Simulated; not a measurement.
# ThPb3 (AuCu3 type): a single-point run

Wanted: a converged single-point run for ThPb3 (AuCu3 type), and a check of what comes out. The structure is shown as the input types it.

Method: DFT PBE, scalar-relativistic, plane waves, PAW.

## Step 1: Starting point

Symmetry: Pm-3m, No. 221, cubic system. The conventional cell has a = 4.855 Å, b = 4.855 Å, c = 4.855 Å, α = 90.00°, β = 90.00°, γ = 90.00°. Th (site symmetry m-3m) is surrounded by 12 Pb at 3.43 Å. Around Pb (site symmetry 4/mmm) lie 4 Th at 3.43 Å and 8 Pb at 3.43 Å.

Structure file:

```
Th Pb
1.0
     4.85500    0.00000    0.00000
     0.00000    4.85500    0.00000
     0.00000    0.00000    4.85500
Th Pb
1 3
Direct
  0.00000 0.00000 0.00000
  0.00000 0.50000 0.50000
  0.50000 0.50000 0.00000
  0.50000 0.00000 0.50000
```

## Step 2: The calculation

Contents of input.yaml:

```yaml
crystal:
  lattice:
    - [4.8549982128, 0.0, 0.0]
    - [0.0, 4.8549982128, 0.0]
    - [0.0, 0.0, 4.8549982128]
  atoms:
    - { symbol: Th, position: [0.0, 0.0, 0.0] }
    - { symbol: Pb, position: [0.0, 0.5, 0.5] }
    - { symbol: Pb, position: [0.5, 0.5, 0.0] }
    - { symbol: Pb, position: [0.5, 0.0, 0.5] }
basis:
  ecutwfc: 420
  ecutrho_ratio: 1
kpoints:
  mp_grid: { grid: [6, 6, 6] }
hamiltonian:
  xc: pbe
scf:
  occupations: { method: gaussian, width: 0.05 }
  max_iter: 80
output:
  forces: true
  stress: true
```

Command:

```console
> dft run input.yaml --threads 4 --pin off --max-ram 6144MiB --backend cpu --events-out ev --progress --plain --runs-dir out
```

What happens when this is run?

The program finished normally, with warnings (cutoff below recommended). Its log warns: «basis.ecutrho_ratio = 1 (ecutrho = 420 eV) is below the records' recommended 1680 eV»

In the input, basis.ecutrho_ratio is 1. The density cutoff must be at least four times the energy cutoff of the waves.

To check: set basis.ecutrho_ratio to 4.

Time and hardware: of two timed runs behind this (inputs of 4 atoms), the shorter took 1.4 s of wall time and the longer 1.5 s, on 4 threads of Arm Neoverse V1. Of these: PBE single point, 1.4 s. The hosts were shared, and the program was a development build.
